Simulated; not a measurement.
## CdCoCl4: rattling a relaxed structure

The structure comes from a generated guess, relaxed at this level; another structure or a mixture of phases may lie lower.

Computed with DFT PBE, scalar-relativistic, plane waves, PAW. Cutoff 420 eV; k points 6×6×10 on the computed 6-atom cell (Γ-centred); Gaussian smearing, width 0.02 eV; collinear spin from starting moments 0.0 2.8 0.0 0.0 0.1 0.1 μB.

The cell below (6 atoms, space group Cmmm (No. 65)) is relaxed within its symmetry.

```yaml
crystal:
  lattice:
    - [4.29927, -4.26450, 0.00000]
    - [4.29927, 4.26450, 0.00000]
    - [0.00000, 0.00000, 3.80523]
  atoms:
    - { symbol: Cd, position: [0.00000, 0.00000, 0.00000] }
    - { symbol: Co, position: [0.50000, 0.50000, 0.50000] }
    - { symbol: Cl, position: [0.21006, 0.78994, 0.50000] }
    - { symbol: Cl, position: [0.78994, 0.21006, 0.50000] }
    - { symbol: Cl, position: [0.31868, 0.31868, 0.00000] }
    - { symbol: Cl, position: [0.68132, 0.68132, 0.00000] }
```

For the test a repeat of it with 12 atoms (edges 3.81, 6.06, 12.11 Å) was strained at random (σ = 1.5 % a component), the atoms were moved at random (σ = 0.05 Å), and all was relaxed again on a coarse 4×2×1 mesh (in the run’s order of axes) with 0.10 eV smearing, with no symmetry imposed.

No Hubbard U is applied to the 3d shell of Co. The magnetic state reached may not be the lowest.

Problem. Is the structure stable against such a distortion?

Solution. It returns, within 1 meV/atom of the unmoved cell on that mesh and with the same symmetry when read at 0.1 Å (P-1 at 0.01 Å, so small strains and shifts remain). No instability shows in this cell; modes of other wave vectors, which need another repeat, aren't tested.

Wall time of the runs, where recorded: PBE single point (12 atoms), 37 s; PBE cell relaxation (2 runs, 6 to 12 atoms), 3.5 to 8.5 min each. They ran on one thread of Arm Neoverse V1. Launch command: `dft run input.yaml --threads 1 --pin off --max-ram 2560MiB --backend cpu --events-out ev --progress --plain --runs-dir out`. This isn't a like-for-like benchmark. The hosts were shared, so the times are rough. The program was a development build.
